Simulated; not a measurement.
# MoGe2As4: the band gap up the ladder of functionals

The task here is to estimate one member of a computed series from the others.

Code: an electronic-structure code. PAW datasets, plane waves. Simulation only: spin-unpolarised, and no claim that this is the phase found in nature.

## Starting point

The cell was relaxed beforehand with r2SCAN.

The sheet's in-plane cell has a = 3.662 Å, b = 3.662 Å (γ = 120.0°), and its outermost atoms lie 10.04 Å apart along the normal. Near Mo stand 6 As at 2.57 Å; near As stand 1 Ge at 2.41 Å and 3 Mo at 2.57 Å; near Ge stand 4 As at 2.41 Å; near As stand 3 Ge at 2.41 Å.

Coordinates:

```cif
data_structure
_symmetry_space_group_name_H-M 'P 1'
_symmetry_Int_Tables_number 1
_cell_length_a 3.6618
_cell_length_b 3.6618
_cell_length_c 43.7511
_cell_angle_alpha 90.000
_cell_angle_beta 90.000
_cell_angle_gamma 120.000
_cell_volume 508.05
loop_
_atom_site_label
_atom_site_type_symbol
_atom_site_fract_x
_atom_site_fract_y
_atom_site_fract_z
_atom_site_occupancy
Mo1 Mo 0.00000 0.00000 0.29714 1
As1 As 0.33333 0.66667 0.33049 1
As2 As 0.33333 0.66667 0.26378 1
Ge1 Ge 0.33333 0.66667 0.38561 1
Ge2 Ge 0.33333 0.66667 0.20866 1
As3 As 0.66667 0.33333 0.41186 1
As4 As 0.66667 0.33333 0.18241 1
```
The sheet repeats along a and b alone.

The first run:

Input file input.yaml:

```yaml
crystal:
  lattice:
    - [3.6617986905, 0.0, 0.0]
    - [-1.8308993452, 3.1712106895, 0.0]
    - [0.0, 0.0, 43.7510988456]
  atoms:
    - { symbol: Mo, position: [0.0, 0.0, 0.2971353942] }
    - { symbol: As, position: [0.3333333333, 0.6666666667, 0.3304863763] }
    - { symbol: As, position: [0.3333333333, 0.6666666667, 0.263784412] }
    - { symbol: Ge, position: [0.3333333333, 0.6666666667, 0.3856070128] }
    - { symbol: Ge, position: [0.3333333333, 0.6666666667, 0.2086637755] }
    - { symbol: As, position: [0.6666666667, 0.3333333333, 0.4118608744] }
    - { symbol: As, position: [0.6666666667, 0.3333333333, 0.1824099139] }
  periodic: [true, true, false]
kpoints:
  mp_grid: { grid: [12, 12, 1] }
  band_path:
    path:
      - [0, 0, 0]
      - [0.5, 0, 0]
      - [0.3333333333333, 0.3333333333333, 0]
      - [0, 0, 0]
    npoints: 10
hamiltonian:
  xc: pbe
scf:
  occupations: { method: fermi_dirac, width: 0.02 }
  n_extra_bands: 5
output:
  forces: true
  stress: true
  eigenvalues: true
  write_density: true
  write_potential: true
  elf: true
  volumetric_format: npy
```

Launch:

```bash
$ dft run input.yaml --threads 4 --pin off --max-ram 5529MiB --backend cpu --events-out ev --progress --plain --runs-dir out
```

Steps of the session up to this table: PBE bands along the symmetry lines; r2SCAN at the same geometry; HSE06; PBE+SOC at the same geometry; PBE0 at the same geometry.

One of the session's tables, all rows but one given; the rest of the session is left out.

| level | gap (eV) |
| --- | --- |
| PBE | 0.48 |
| r2SCAN | 0.55 |
| HSE06 | 0.76 |
| PBE+SOC | 0.44 |
| PBE0 | ? |

**Question.** Estimate the row for PBE0.

The run gave: gap (eV): 1.34. In the column «gap (eV)» it is the highest.

Meshes: PBE 12×12×1, r2SCAN 12×12×1, HSE06 6×6×1, PBE+SOC 12×12×1, PBE0 6×6×1

What this shows: PBE+SOC gives the least gap, 0.44 eV, and PBE0 the largest, 1.34 eV. PBE reaches 62 % of the HSE06 value, and r2SCAN 72 %. PBE0 lies 0.57 eV above HSE06, which differs from it by screening the long-range exchange. The levels disagree on whether the gap is direct.

To keep in mind: Warnings in the runs' records: xc potential rough in thin density, stress scf threshold loose, stress exchange threshold loose.

Cost: 5 timed runs behind this (inputs of 7 atoms) needed 11 s to 11 min of wall time each (median 50 s), on 4 threads of AMD EPYC 9R45 (Zen 5). Of these: PBE band structure, 11 s; r2SCAN single point, 14 s; PBE0 single point, 9.7 min; HSE06 single point, 11 min. This isn't a like-for-like benchmark. The hosts were shared, and the program was a development build.
